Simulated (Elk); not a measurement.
**Pb (fcc type) with the speed of light scaled**

```yaml
crystal:
  lattice:
    - [0.00000, 2.51748, 2.51748]
    - [2.51748, 0.00000, 2.51748]
    - [2.51748, 2.51748, 0.00000]
  atoms:
    - { symbol: Pb, position: [0.00000, 0.00000, 0.00000] }
```

The cell is held at a set volume and isn't relaxed, so it needn't be at zero pressure.

All numbers are PBE results (scalar-relativistic) from Elk 11.2.3 (with local patches), with a Γ-centred 13×13×13 k mesh, Fermi–Dirac smearing of 0.082 eV, R·Kmax = 7.5, lmax = 8, sphere radii Pb 2.60 bohr, no spin polarisation. Methods: all-electron APW+lo with Dirac cores.

Spin–orbit coupling is left out of the bands (the Dirac cores keep it), which matters for the heavy atoms. Elk's basis wasn't converged run by run.

The speed of light is multiplied by the factor in the first column at a fixed cell: 100 is the non-relativistic limit, and factors under 1 make relativity stronger than in nature. Core levels are depths below the Fermi level (valence top where gapped); d and s states are counted within 12 eV under the Fermi level. The bcc partner has the same volume and radius and a 14×14×14 mesh; energies are extrapolated to zero smearing.

```csv
c/c0,"N(EF), interpolated DOS (states/eV/atom)",Pb 5s (eV),Pb 5p splitting (eV),filled s in the sphere (e),E(fcc) − E(bcc) (meV/atom),"sphere electrons − Z, Pb"
0.9,0.53,149.3,29.99,1.45,?,-2.086
1,0.54,139.6,22.34,1.37,-45.0,?
1.15,0.55,130.8,15.60,1.29,-31.9,-2.228
2,0.57,116.2,4.45,1.12,2.8,-2.375
100,0.58,110.2,0.00,1.05,18.6,-2.445
```

Q: Give the missing entry: row "1", column "sphere electrons − Z, Pb".

A: -2.156.

Q: Fill in "E(fcc) − E(bcc) (meV/atom)" for the row "0.9".

A: -56.0.

Q: How does the Pb 5p splitting scale with c?

A: From c/c0 = 0.9 to 2 it falls from 29.99 to 4.45 eV, a power of c^-2.39. First-order theory gives c^−2; the excess comes from higher orders in (Z/c)², which pull the p1/2 state in.

Timing: 10 timed runs behind this took 27 to 32 s of wall time each (median 31 s), on one thread of Arm Neoverse N1. Launch command: `OMP_NUM_THREADS=1 elk`. The hosts were shared with other jobs, which can slow a run.
